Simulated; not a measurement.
**Is this Cd4TeSe3 stable against decomposition?**

These are results of DFT PBE, scalar-relativistic, plane waves, PAW, not measurements. All cells share a 420 eV cutoff and Γ-centred k meshes spaced at most about 0.3 Å⁻¹ (2π included). No spin polarisation.

Energies over the elements count from the elements' standard structures at the same level, with no fitted energy shifts.

All energies are static (0 K, no zero-point motion). These runs have no spin–orbit coupling, which can matter for Te. The reference forms of Se and Te are held partly by dispersion forces, which this level lacks.

The competitors are the elements and 9 reference phases of this chemical system (from databases or known types, among them Cd2TeSe, Cd4Te3Se, Cd4TeSe3, CdSe, CdSe2, CdTe, Te3Se, TeSe), relaxed at the same level; other known phases may be missing.

The candidate was reached from: Te and Se ordered on wurtzite sites.

```
Cd Te Se
1.0
     4.45675    0.00000    0.00000
    -2.22838    3.85966    0.00000
     0.00000    0.00000   14.56449
Cd Te Se
4 1 3
Cartesian
  0.0000 2.5731 0.0893
  0.0000 2.5731 7.1505
  2.2284 1.2866 3.6169
  2.2284 1.2866 11.1344
  0.0000 2.5731 10.0164
  0.0000 2.5731 2.7794
  2.2284 1.2866 6.3073
  2.2284 1.2866 13.8139
```

Question: Where does it stand against these competitors?

Answer: Not stable. Its formation energy is -0.576 eV/atom. The lowest competing mixture at this composition is this:

```json
{"phase": "CdSe", "space group": "F-43m (No. 216)", "source": "Materials Project", "share of atoms": "0.7500", "ΔE_f (eV/atom)": "-0.633"}
{"phase": "CdTe", "space group": "F-43m (No. 216)", "source": "COD", "share of atoms": "0.2500", "ΔE_f (eV/atom)": "-0.464"}
```

The mixture lies at -0.591 eV/atom, and the candidate lies 15 meV/atom above it (14 meV/atom from unrounded values). The candidate matches no cell in the subsets of the Crystallography Open Database and the Materials Project at hand. That margin is within the range where metastable phases are often made. Whether it is a true minimum wasn't tested by phonons.
